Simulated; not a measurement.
# CoTe2 (P-3m1): single point with PBEsol

Aim: the single point of CoTe2 with PBEsol.

All numbers are computed with an electronic-structure code; they aren't measurements. Logs are shortened: lines on timing, memory, paths and dates and some standing lists are left out, and cuts for length are marked.

### 1 The cell of the first run

The structure is trigonal, space group P-3m1 (No. 164). The conventional cell has a = 3.849 Å, b = 3.849 Å, c = 6.209 Å, α = 90.00°, β = 90.00°, γ = 120.00°. Co (site symmetry -3m) has 6 Te at 2.72 Å as nearest neighbours. Around Te (site symmetry 3m) lie 3 Co at 2.72 Å.

Measurements of this composition are mostly on another form, of space group No. 58.

### 2 Single point, PBEsol, collinear spin, antiferromagnetic start (another cell of the same crystal, with 6 atoms)

input.yaml

```yaml
crystal:
  lattice:
    - [3.8490625, 0.0, 0.0]
    - [-1.92453125, 3.33338591, 0.0]
    - [0.0, 0.0, 12.41867336]
  atoms:
    - { symbol: Co, position: [0.0, 0.0, 0.0], spin: 2.0 }
    - { symbol: Co, position: [0.0, 0.0, 0.5], spin: -2.0 }
    - { symbol: Te, position: [0.3333333333, 0.6666666667, 0.126] }
    - { symbol: Te, position: [0.3333333333, 0.6666666667, 0.626] }
    - { symbol: Te, position: [0.6666666667, 0.3333333333, 0.374] }
    - { symbol: Te, position: [0.6666666667, 0.3333333333, 0.874] }
hamiltonian:
  xc: pbesol
  pseudopotentials: { kind: paw }
magnetization:
  spin_polarized: true
kpoints:
  mp_grid: { grid: [6, 6, 2] }
scf:
  occupations: { method: gaussian, width: 0.05 }
output:
  forces: true
  stress: true
  eigenvalues: true
  write_density: true
  write_potential: true
  elf: true
  volumetric_format: npy
```

Potentials or basis: built-in PAW.

The run is started by

```sh
$ dft run input.yaml --threads 2 --pin off --max-ram 5632MiB --backend cpu --events-out ev --progress --plain --runs-dir out
```

Log:

```text
Warning: RAYON_NUM_THREADS=2 ignored (pool sized by the plan → 2); use --threads N
Engine: dft, aarch64-unknown-linux-gnu
Pseudopotentials: kind: paw
Pseudopotential: Co, paw, valence charge 17, recommended cutoff 420 eV (normal), Co.paw
Pseudopotential: Te, paw, valence charge 16, recommended cutoff 420 eV (normal), Te.paw
Functional definition: PBEsol
  exchange = pbesol_x
  correlation = pbesol_c
Crystal: 6 atoms, lattice volume = 159.337 Å³
Basis set: ecut = 420 eV, 3101 PW (Γ), exchange–correlation on 54×54×180 points (8 copies of the dense FFT grid, shifted against one another)
Bands: 62, of which v1, the nominal top of the filled ones, is band 49 counted from 1 (48 counted from 0)
Symmetry: 12 space group operations
Space group: P-3m1 (ITA 164), of the structure as read, at distance tolerance 5.4e-5 Å
Magnetic group: BNS 164.90 (UNI 1320), of the structure as read, at distance tolerance 5.4e-5 Å
k-points: 14 of 72
Non-local potential: Co, projectors of the file, l = 0: 3, l = 1: 2, l = 2: 3, l = 3: 1
Non-local potential: Te, projectors of the file, l = 0: 2, l = 1: 2, l = 2: 2, l = 3: 2
PAW form: soft (Blöchl's): semilocal exchange-correlation on the pseudo side does not see the compensation charge
PAW frozen core: Co, regenerated for the run's functional, and the local potential with it (the file was generated under x = pbe(κ = 0.804, μ = 0.2195149727645171), c = pbe(β = 0.06672455060314922))
PAW frozen core: Te, regenerated for the run's functional, and the local potential with it (the file was generated under x = pbe(κ = 0.804, μ = 0.2195149727645171), c = pbe(β = 0.06672455060314922))
PAW one-centre angular grid: Co, 590 points (default); XC on 64 Gauss nodes
PAW one-centre angular grid: Te, 590 points (default); XC on 64 Gauss nodes
Initial density: superposition of atomic densities (chi_scale 0.1, normalization cell)
Starting moments: Σ|m| = 4 μB on 2 of 6 sites
Starting magnetic order: antiferromagnet; a translation exchanges its spin sublattices: spin-degenerate at every k-point
Initial wavefunctions: pseudopotential atomic-orbital guess
Functional: x = pbesol(κ = 0.804, μ = 0.12345679012345678), c = pbesol(β = 0.046)
SCF iter   1: F=—  HF=-37789.662287 eV  |F-HF|=—  |Δ(HF+E_count)|=         —  Δρ=7.35e-2 (↑7.35e-2 ↓7.35e-2)  dr2=4.05e0  dr2_m=7.36e0  M=0.000 μB ∫|m|=1.454 μB  β_m=0.30  ethr=3.10e-3  ⟨swp⟩=6.6  Hψ=3326  notcnv=0  defer=6
Mixer restart at iter 1: flushing history
preconditioner: auto → Resta (q_TF=auto, 2.516 Å⁻¹)  ε∞=7.0  [insulator: Δε(μ)=0.069 eV  Ē_g=7.778 eV  σ=0.050 eV  W_gap=0.53  n_scr=50 (ndim 8)  ℏωp=19.1 eV  f_vac=0.014  D(μ)=7.75/eV (n_scr^D=64)  ε∞_Penn≈7.0]
spin=Collinear: Resta preconditioning applied to the charge; magnetization (m = ρ↑ − ρ↓) channel mixes plain (no charge-response kernel on spin).
SCF iter   2: F=—  HF=-37790.914189 eV  |F-HF|=—  |Δ(HF+E_count)|=    1.25e0  Δρ=5.83e-2 (↑5.83e-2 ↓5.83e-2)  dr2=2.12e0  dr2_m=4.70e0  M=0.000 μB ∫|m|=1.167 μB  β_m=0.62  ethr=3.10e-3  ⟨swp⟩=2.2  Hψ=1158  notcnv=0  defer=107
preconditioner: auto → Kerker (q_TF=auto, 2.516 Å⁻¹)  [metal: Δε(μ)=0.023 eV  Ē_g=7.801 eV  σ=0.050 eV  W_gap=0.26  n_scr=50 (ndim 8)  ℏωp=19.1 eV  f_vac=0.014  D(μ)=5.44/eV (n_scr^D=50)]
spin=Collinear: Kerker preconditioning applied to the charge; magnetization (m = ρ↑ − ρ↓) channel mixes plain (no charge-response kernel on spin).
SCF iter   3: F=—  HF=-37792.038067 eV  |F-HF|=—  |Δ(HF+E_count)|=    1.12e0  Δρ=2.09e-2 (↑2.09e-2 ↓2.09e-2)  dr2=1.85e0  dr2_m=5.40e-2  M=0.000 μB ∫|m|=0.254 μB  β_m=0.51  ethr=2.16e-3  ⟨swp⟩=3.0  Hψ=1251  notcnv=0  defer=107
SCF iter   4: F=—  HF=-37791.613527 eV  |F-HF|=—  |Δ(HF+E_count)|=   4.25e-1  Δρ=5.53e-3 (↑5.53e-3 ↓5.53e-3)  dr2=1.02e-1  dr2_m=2.57e-3  M=0.000 μB ∫|m|=0.126 μB  β_m=0.64  ethr=1.88e-3  ⟨swp⟩=2.9  Hψ=1276  notcnv=0  defer=107
SCF iter   5: F=—  HF=-37791.719447 eV  |F-HF|=—  |Δ(HF+E_count)|=   1.06e-1  Δρ=4.64e-3 (↑4.64e-3 ↓4.64e-3)  dr2=9.98e-2  dr2_m=1.42e-3  M=0.000 μB ∫|m|=0.103 μB  β_m=0.82  ethr=1.05e-4  ⟨swp⟩=2.0  Hψ=1161  notcnv=0  defer=107
SCF iter   6: F=—  HF=-37791.751281 eV  |F-HF|=—  |Δ(HF+E_count)|=   3.18e-2  Δρ=3.59e-3 (↑3.59e-3 ↓3.59e-3)  dr2=7.33e-2  dr2_m=5.07e-4  M=0.000 μB ∫|m|=0.049 μB  β_m=0.85  ethr=1.02e-4  ⟨swp⟩=2.0  Hψ=976  notcnv=0  defer=107
SCF iter   7: F=—  HF=-37791.749006 eV  |F-HF|=—  |Δ(HF+E_count)|=   2.28e-3  Δρ=3.61e-4 (↑3.61e-4 ↓3.61e-4)  dr2=5.21e-4  dr2_m=3.73e-5  M=0.000 μB ∫|m|=0.027 μB  β_m=0.93  ethr=7.48e-5  ⟨swp⟩=2.0  Hψ=1093  notcnv=0  defer=107
SCF iter   8: F=—  HF=-37791.749190 eV  |F-HF|=—  |Δ(HF+E_count)|=   1.85e-4  Δρ=2.83e-4 (↑2.83e-4 ↓2.83e-4)  dr2=6.54e-5  dr2_m=1.03e-4  M=0.000 μB ∫|m|=0.012 μB  β_m=0.96  ethr=5.31e-7  ⟨swp⟩=2.0  Hψ=1239  notcnv=0  defer=107
SCF iter   9: F=—  HF=-37791.749184 eV  |F-HF|=—  |Δ(HF+E_count)|=   6.59e-6  Δρ=9.29e-5 (↑9.29e-5 ↓9.29e-5)  dr2=5.26e-5  dr2_m=2.15e-8  M=0.000 μB ∫|m|=0.000 μB  β_m=0.98  ethr=6.68e-8  ⟨swp⟩=2.0  Hψ=1551  notcnv=0  defer=107
SCF iter  10: F=—  HF=-37791.749183 eV  |F-HF|=—  |Δ(HF+E_count)|=   1.01e-6  Δρ=1.11e-5 (↑1.11e-5 ↓1.11e-5)  dr2=1.95e-6  dr2_m=3.91e-9  M=0.000 μB ∫|m|=0.000 μB  β_m=0.99  ethr=5.37e-8  ⟨swp⟩=2.0  Hψ=970  notcnv=0  defer=107
SCF iter  11: F=—  HF=-37791.749182 eV  |F-HF|=—  |Δ(HF+E_count)|=   1.18e-7  Δρ=4.49e-6 (↑4.49e-6 ↓4.49e-6)  dr2=2.60e-7  dr2_m=7.74e-9  M=0.000 μB ∫|m|=0.000 μB  β_m=0.93  ethr=1.99e-9  ⟨swp⟩=3.0  Hψ=1709  notcnv=0  defer=107
SCF iter  12: F=—  HF=-37791.749182 eV  |F-HF|=—  |Δ(HF+E_count)|=   8.18e-8  Δρ=1.66e-6 (↑1.66e-6 ↓1.66e-6)  dr2=2.79e-8  dr2_m=9.54e-10  M=0.000 μB ∫|m|=0.000 μB  β_m=0.94  ethr=2.65e-10  ⟨swp⟩=3.0  Hψ=1501  notcnv=0  defer=107
SCF iter  13: F=—  HF=-37791.749182 eV  |F-HF|=—  |Δ(HF+E_count)|=   1.74e-8  Δρ=2.90e-6 (↑2.90e-6 ↓2.90e-6)  dr2=5.01e-8  dr2_m=1.34e-10  M=0.000 μB ∫|m|=0.000 μB  β_m=0.92  ethr=2.85e-11  ⟨swp⟩=2.4  Hψ=1313  notcnv=0  defer=107
SCF iter  14: F=—  HF=-37791.749182 eV  |F-HF|=—  |Δ(HF+E_count)|=   3.07e-9  Δρ=6.71e-7 (↑6.71e-7 ↓6.71e-7)  dr2=2.93e-9  dr2_m=4.47e-12  M=0.000 μB ∫|m|=0.000 μB  β_m=0.96  ethr=2.85e-11  ⟨swp⟩=2.0  Hψ=1098  notcnv=0  defer=107
SCF iter  15: F=-37791.749182 eV  HF=-37791.749182 eV  |F-HF|=5.72e-9  |Δ(HF+E_count)|=  9.46e-10  Δρ=1.00e-6 (↑1.00e-6 ↓1.00e-6)  dr2=6.46e-9  dr2_m=2.78e-12  M=0.000 μB ∫|m|=0.000 μB  ethr=2.99e-12  ⟨swp⟩=13.4  Hψ=5458  notcnv=0
SCF 1 converged in 15 iterations: F = -37791.749182 eV  dr2 = 6.46e-9
WARN: the starting moments were not kept: the SCF closed with an absolute magnetisation of 7.8e-6 μB, where they sum to 4 μB in size (2 sites). That is at most 0.1 of that sum. Measured as dr2_m measures the in/out step, that magnetisation stands 3.0e-11 eV from none, at or under the dr2_threshold of 1.0e-7 eV: it is no larger than a step whose dr2_m would equal this threshold. The system may hold no moment; this SCF shows only that its start led to no more than that. To try another start: raise the starting moments (crystal.atoms[].spin, magnetization.per_species, magnetization.initial_magnetization, or on a non-collinear deck that types none of these the spinor_matrix: blocks that start its atoms; where the total moment is fixed, keep their sum and leave initial_magnetization as it is; typed ones take the place of any that the run laid by itself, positive ones on a crystal's lanthanoids without a Hubbard term where scf.initial_density.shell_occupations: [] is typed) or, if the notice of its spin-set hold's release reads "site moments contracting" or "site moments show no strong build", lengthen the hold (scf.mixing.spin_hold: { on: { confirm: 4 } }). Each may lead to a state that holds a moment. A second SCF, from the converged charge density, with the starting moments and any scf.initial_density.shell_occupations laid on it anew, would have followed, and was not run: the deck does not ask for one (magnetization.retry_lost_moments is false, the default). To let it run, set magnetization.retry_lost_moments: true and run the deck again, where that key's refused combinations let it; where memory then withholds it, that run's warning says so.
SCF converged after 15 iterations
Magnetization: 0.0000 μB (49.0000 up, 49.0000 down)
Absolute magnetization: 0.0000 μB (∫|ρ↑−ρ↓|, with the PAW one-centre terms)
Spin contamination: 0.0000 ħ² per cell (⟨S²⟩ above its minimum at these occupations)
Per-site moments (μB) at R_I (Å): [(2.544189408794466e-6, 1.1211260425110767), (-2.544189408794466e-6, 1.1211260425110767), (-3.642398453519713e-7, 1.1211260425110767), (3.6423984535197147e-7, 1.1211260425110767), (3.642398452924852e-7, 1.121126042511077), (-3.6423984529248514e-7, 1.1211260425110767)]
Free energy (F): -37791.749182 eV
Harris-Foulkes:  -37791.749182 eV  (|F-HF|=5.72e-9)
Internal energy: -37791.742930 eV  (E = F + TS)
E sigma→0 (E₀):  -37791.746056 eV
Entropy (-TS):   -0.006253 eV (-1.042 meV/atom)
Fermi energy:    9.512841 eV
--- Per-component energies (eV) ---
  E_band       = -1765.395968
  E_kinetic    = 1616.914881
  E_local      = -13636.436325  (includes V_loc(G=0)·N_el)
  E_nonlocal   = -309.195935
  E_hartree    = 6941.831755
  E_xc         = -800.754064
  E_vxc        = -814.861442  (∫ρ·V_xc dr)
  E_paw        = -21309.949936  (= ΣΔE_a)
  E_vpaw       = -2505.471119  (= ΣTr[D̂ρ^β])
  E_aug_tail   = -0.000701  (compensation charges beyond the density's cutoff)
  E_ewald      = -10296.028705
  E_core_change = 1.876099  (= ΣΔE_core)
  E_smearing   = -0.006253  (= −TS)
  E_closure    = 0.000000  (closes the sum)
  Σ components = -37791.749182   (vs F -37791.749182, Δ=0.00e0)
--- Forces (eV/Å), atoms counted from 1 ---
  atom   1  Co    -0.00000000    -0.00000000     0.00000000
  atom   2  Co     0.00000000     0.00000000     0.00000000
  atom   3  Te    -0.00000000     0.00000000    -1.82048717
  atom   4  Te    -0.00000000     0.00000000    -1.82048717
  atom   5  Te     0.00000000    -0.00000000     1.82048717
  atom   6  Te     0.00000000    -0.00000000     1.82048717
  max |Σ_I F_I| component: 4.44e-16 eV/Å
--- Stress (GPa, compression-positive) ---
      -11.485206      -0.000000      -0.000000
       -0.000000     -11.485206      -0.000000
       -0.000000      -0.000000     -14.395746
  P = ⅓ Tr σ = -12.4554 GPa (-124.554 kbar)
--- Band table (eV; the first three rows and the last of 28) ---
  k-point 0 ↑: bands = ["-84.5795", "-84.5795", "-48.1069", "-48.1069", "-47.9797", "-47.9797", "-47.9797", "-47.9797", "-27.3493", "-27.3493", "-27.3491", "-27.3491", "-27.3488", "-27.3488", "-27.3488", "-27.3488", "-27.3340", "-27.3340", "-27.3316", "-27.3316", "-27.3305", "-27.3305", "-27.3283", "-27.3283", "-27.3273", "-27.3265", "-27.3262", "-27.3254", "-3.0089", "-2.4988", "-2.1070", "-1.2780", "4.3117", "6.3492", "7.2757", "7.3360", "7.3360", "7.3851", "7.3851", "8.5657", "8.5657", "8.5669", "8.5669", "8.6920", "9.0599", "9.9823", "9.9823", "10.3003", "10.3003", "10.5590", "11.1989", "11.1989", "11.5770", "11.5770", "14.2965", "14.7782", "14.7841", "15.7662", "16.1130", "16.1130", "16.5357", "16.5357"]
  k-point 1 ↑: bands = ["-84.5795", "-84.5795", "-48.1069", "-48.1069", "-47.9797", "-47.9797", "-47.9797", "-47.9797", "-27.3492", "-27.3492", "-27.3492", "-27.3492", "-27.3488", "-27.3488", "-27.3488", "-27.3488", "-27.3331", "-27.3331", "-27.3331", "-27.3331", "-27.3290", "-27.3290", "-27.3290", "-27.3290", "-27.3270", "-27.3270", "-27.3256", "-27.3256", "-2.8378", "-2.8378", "-1.6183", "-1.6183", "5.0276", "5.0276", "7.3601", "7.3601", "7.3601", "7.3601", "8.4759", "8.4759", "8.5661", "8.5661", "8.5661", "8.5661", "9.5307", "9.5307", "10.1221", "10.1221", "10.1221", "10.1221", "11.4058", "11.4058", "11.4058", "11.4058", "14.4864", "14.4864", "15.5534", "15.5534", "16.3128", "16.3128", "16.3128", "16.3128"]
  k-point 2 ↑: bands = ["-84.5795", "-84.5795", "-48.1069", "-48.1069", "-47.9800", "-47.9800", "-47.9798", "-47.9798", "-27.3494", "-27.3492", "-27.3488", "-27.3487", "-27.3478", "-27.3476", "-27.3472", "-27.3471", "-27.3343", "-27.3342", "-27.3324", "-27.3317", "-27.3316", "-27.3306", "-27.3292", "-27.3282", "-27.3263", "-27.3252", "-27.3250", "-27.3246", "-2.7302", "-2.2379", "-1.8962", "-1.1361", "4.6513", "6.4039", "6.4443", "6.9273", "7.3604", "7.3912", "7.8304", "7.8737", "8.1370", "8.3953", "8.4048", "8.6053", "8.6991", "9.2088", "9.7276", "9.7793", "9.7834", "9.8538", "10.2875", "11.0639", "11.0921", "11.3055", "14.5710", "14.8590", "15.8898", "15.8949", "16.4113", "16.4833", "17.0430", "17.1268"]
  k-point 13 ↓: bands = ["-84.5795", "-84.5795", "-48.1068", "-48.1068", "-47.9805", "-47.9805", "-47.9805", "-47.9805", "-27.3461", "-27.3461", "-27.3452", "-27.3452", "-27.3452", "-27.3452", "-27.3447", "-27.3447", "-27.3355", "-27.3355", "-27.3331", "-27.3331", "-27.3331", "-27.3331", "-27.3294", "-27.3294", "-27.3219", "-27.3219", "-27.3219", "-27.3219", "-0.9676", "-0.9676", "-0.9676", "-0.9676", "5.0872", "5.0872", "5.6499", "5.6499", "5.6499", "5.6499", "6.7663", "6.7663", "7.4705", "7.4705", "7.4705", "7.4705", "8.7304", "8.7304", "9.0709", "9.0709", "9.0709", "9.0709", "10.2888", "10.2888", "10.2888", "10.2888", "13.4716", "13.4716", "16.3900", "16.3900", "16.3900", "16.3900", "17.7286", "17.7286"]
```

Run time: 23 s. Hardware: 2 threads of Arm Neoverse V2, shared host; peak memory 0.68 GiB.

What came out:

| Property | Result |
| --- | --- |
| Free energy | -37791.7492 eV |
| Pressure | -12.5 GPa |
| Largest force | 1.820 eV/Å |
| Band gap on the k mesh | none (metal or under the smearing width) |
| Net moment | 0.00 μB per cell |
| Absolute moment | 0.00 μB per cell |

Forces in eV/Å, atoms in the order of the input:
```
Co   0.000  0.000  0.000
Co   0.000  0.000  0.000
Te   0.000  0.000 -1.820
Te   0.000  0.000 -1.820
Te   0.000  0.000  1.820
Te   0.000  0.000  1.820
```

Stress tensor (GPa, compression positive):
```
-11.49   0.00   0.00
  0.00 -11.49   0.00
  0.00   0.00 -14.40
```

Caveat: the starting moments collapsed, and a magnetic state may lie lower; this functional lacks dispersion, which binds the layers, so the pressure and a relaxed spacing across them are unreliable; the PAW data sets come from PBE, with cores solved anew for the run's functional, which leaves a small shift of forces and pressure; forces of over 1 eV/Å show positions far from the minimum, so gaps and moduli don't describe the material at rest; the starting moments weren't kept.
